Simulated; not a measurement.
Level of theory: DFT PBE, scalar-relativistic, plane waves, PAW. Cutoff 420 eV, Γ-centred meshes of about 0.25 Å⁻¹ or finer for metals and 0.3 Å⁻¹ for insulators (2π included), Gaussian smearing. No spin polarisation.

Temperature and zero-point effects are left out.

Two forms of CdTe6 were relaxed alike.

A. Space group R-3m (No. 166), trigonal, a = 4.500 Å, c = 37.864 Å. Around Cd lie 6 Te at 3.07 Å; Te on its first site has 3 Cd at 3.07 Å and 3 Te at 3.24 Å; Te on its second site is surrounded by 6 Te at 3.14–3.24 Å; Te on its third site has 6 Te at 3.14–3.25 Å.

B. Space group P3m1 (No. 156), trigonal, a = 4.676 Å, c = 12.773 Å. Around Cd lie 4 Te at 2.89–2.91 Å; Te on its first site has 3 Cd at 2.89 Å and 3 Te at 3.53 Å; Te on its second site has 1 Cd at 2.91 Å and 3 Te at 3.12 Å; Te on its third site has 6 Te at 3.12–3.18 Å; Te on its fourth site is surrounded by 3 Te at 3.07 Å and 3 Te at 3.53 Å; 2 more sites not described.

Question: Which would you expect to be lower, and how large is the difference?

Answer: A is lower, by 20 meV/atom. A has space group R-3m (No. 166), 31.6 Å³/atom and no gap on its mesh; B has space group P3m1 (No. 156), 34.6 Å³/atom and no gap. Counting Te atoms around Cd (those within 1.25 times the shortest such distance or 1.15 times the sum of covalent radii), A has Cd 6 and B has Cd 4. Both come from trial cells of a structure search.

For metals, differences of a few meV/atom aren't resolved. No dispersion correction is applied, so the spacing and binding between layers, chains or molecules are poorly described (P3m1), and this can change margins and order among such cells. Spin–orbit coupling, which can matter for Te, is left out. Cells relaxed within their symmetry can be saddle points.

Time and hardware: of two of the runs behind this (PBE cell relaxation; inputs of 7 atoms), the shorter took 7.3 min of wall time and the longer 16 min, on one thread of Intel Xeon Platinum 8375C (Ice Lake). Launch command: `dft run input.yaml --threads 1 --pin off --max-ram 2560MiB --backend cpu --events-out ev --progress --plain --runs-dir out`. The hosts were shared, so the times are rough. The program was a development build.
